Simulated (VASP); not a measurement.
Here is a VASP 6.6.1 calculation.

The input INCAR:

```
ALGO     = Normal         # electronic algorithm
EDIFF    = 1E-7           # SCF threshold, eV
EDIFFG   = -0.01          # ionic threshold
ENCUT    = 600            # plane-wave cutoff, eV
GGA      = PE             # functional
IBRION   = 2              # ionic algorithm
ISIF     = 3              # what is computed and relaxed
ISMEAR   = 0              # smearing method
LASPH    = True           # aspherical terms in the spheres
LCHARG   = False          # write CHGCAR
LREAL    = False          # projectors in reciprocal space
LWAVE    = False          # write WAVECAR
NELM     = 80             # most SCF steps
NSW      = 40             # ionic steps
PREC     = Accurate       # precision mode
SIGMA    = 0.05           # smearing width, eV
```

Contents of KPOINTS:

```
k-points
0
Gamma
  7 7 7
```

Contents of POSCAR:

```
W2C
1.0
    0.0000000000      3.6057948100      3.6057948100
    3.6057948100      0.0000000000      3.6057948100
    3.6057948100      3.6057948100      0.0000000000
W C
4 2
Direct
    0.1250000000      0.1250000000      0.1250000000
    0.6250000000      0.1250000000      0.1250000000
    0.1250000000      0.1250000000      0.6250000000
    0.1250000000      0.6250000000      0.1250000000
    0.5000000000      0.5000000000      0.5000000000
    0.7500000000      0.7500000000      0.7500000000
```

Potentials or basis: VASP PAW PBE potentials, release 64 (W_sv, C).

Launch:

```console
$ cat potpaw_PBE.64/W_sv/POTCAR potpaw_PBE.64/C/POTCAR > POTCAR
$ mpirun -np 1 vasp_std > vasp.out
```

Task: What does it give for the relaxed cell?

Result: a = 5.164 Å, b = 5.164 Å, c = 5.164 Å, α = 60.00°, β = 60.00°, γ = 60.00°.

Task: Estimate the space group after relaxing (to 0.05 Å).

Result: Fd-3m (No. 227).

Task: Predict the relaxed volume.

Result: 16.22 Å³/atom.

Step by step:
| step | energy change (eV) | largest force (eV/Å) | pressure (GPa) | volume (Å³) |
| --- | --- | --- | --- | --- |
| 1 | 0.0000 | 0.0000 | 6.77 | 93.76 |
| 2 | 0.0830 | 0.0000 | -8.52 | 103.02 |
| 3 | -0.0731 | 0.0000 | -0.11 | 97.42 |
| 4 | -0.0731 | 0.0000 | 0.01 | 97.35 |

The run has no spin-orbit coupling, so splittings on W are missing.

Cost: the PBE cell relaxation behind this (6 atoms in its input) took 4.2 min (wall time) on one MPI rank of Intel Xeon Platinum 8559C (Emerald Rapids). The host was shared with other jobs, which can slow a run.
